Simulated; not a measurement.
**Si5Sn (P-3m1)**

Method: DFT PBE, scalar-relativistic, plane waves, PAW.

Settings: cutoff 420 eV, Γ-centred mesh 12×12×4 on the computed 6-atom cell, Gaussian smearing of 0.10 eV; no spin polarisation.

The structure is relaxed at this level of theory with its symmetry kept, and needn't be the ground state of this composition.

Space group P-3m1 (No. 164), trigonal, a = 3.645 Å, c = 9.605 Å. Around Si on a site of symmetry -3m lie 6 Si at 2.61 Å; around Si on a site of symmetry 3m lie 3 Si at 2.44 Å and 3 Si at 2.61 Å; Si on a second site of symmetry 3m is surrounded by 3 Si at 2.44 Å and 3 Sn at 2.92 Å; Sn is surrounded by 6 Si at 2.92 Å.

- Volume per atom: 18.42 Å³
- Formation energy from the elements' standard states (uncorrected): +0.326 eV/atom
- Kohn–Sham band gap: none (metal)
- Density of states at the Fermi level: 2.6 states/eV per cell
- Orbital (Löwdin) character within 0.5 eV of the Fermi level: Si 3p 64 %, Sn 5p 15 %, Si 3s 13 %, unprojected 4 %
- Bader charge by site (e): Si (1 in the cell) 0.08, Si (2 in the cell) -0.04, Si (2 in the cell) -0.16, Sn (1 in the cell) 0.34

The cell was found from a structure generator's guess, not taken from experiment. Löwdin shares on free-atom orbitals overweight diffuse shells.

Wall time of the runs with 6 atoms in the input, where recorded: PBE single point, 2 min; PBE cell relaxation, 3.6 min. They ran on one thread of Intel Xeon Platinum 8259CL (Skylake/Cascade Lake). The times give a sense of scale, and aren't a controlled comparison. The hosts were shared, and the program was a development build.
